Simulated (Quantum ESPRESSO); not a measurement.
CuF2:

```xyz
3
Lattice="2.5939 -1.5901 0.0000 2.5939 1.5901 0.0000 -0.0026 0.0000 3.6580" Properties=species:S:1:pos:R:3 pbc="T T T"
Cu    0.0000    0.0000    0.0000
F     3.5680    0.0000    1.0568
F     1.6173    0.0000    2.6012
```

The cell comes from a database or a generator and needn't be the stable form of this composition.

Base run:

- Program: Quantum ESPRESSO 7.5
- Functional: RPBE
- Potentials or basis: unnamed-code NC SR PBE
- Cutoff: 1320 eV
- Density cutoff: 5279 eV
- k mesh: 7 × 7 × 5
- Occupations: gaussian, width 0.05 eV
- Spin: collinear spin, ferromagnetic start
- Starting moments: [1.0, 0.0, 0.0] μB
- Hubbard terms: Cu d U = 3 eV

Its results: band gap on the k mesh 0.94 eV, indirect (least direct gap 1.30 eV); pressure 15.8 GPa; net moment 1.00 μB per cell; site moments Cu +0.74; F +0.12 μB; largest force 1.559 eV/Å.

Q: After a change of settings the same cell gave: band gap on the k mesh 0.41 eV, indirect (least direct gap 0.87 eV); pressure -4.2 GPa; net moment 1.00 μB per cell; site moments Cu +0.70; F +0.14 μB; largest force 1.803 eV/Å. Which change was it?
A. functional from RPBE to PW91
B. functional from RPBE to LDA
C. functional from RPBE to PBE
D. functional from RPBE to revPBE

A: B.

LDA binds more tightly than RPBE, so the same cell stands under less pressure.

Caveats: the potentials were made for another functional, which shifts forces and pressure; an odd mesh through Γ misses points on the zone boundary, where band edges often lie; a cell with one magnetic atom can't hold antiferromagnetic order, which such compounds often take.

Run times: 6 timed runs behind this (inputs of 3 atoms) needed 2.8 to 3.1 min of wall time each (median 2.8 min), on 2 MPI ranks of Arm Neoverse N1. For example: PBE+U single point, 2.8 min; revPBE+U single point, 2.8 min; RPBE+U single point, 2.8 min; LDA+U single point, 2.8 min; PW91+U single point, 3.1 min. The times give a sense of scale, and aren't a controlled comparison. The hosts were shared, so the times are rough.
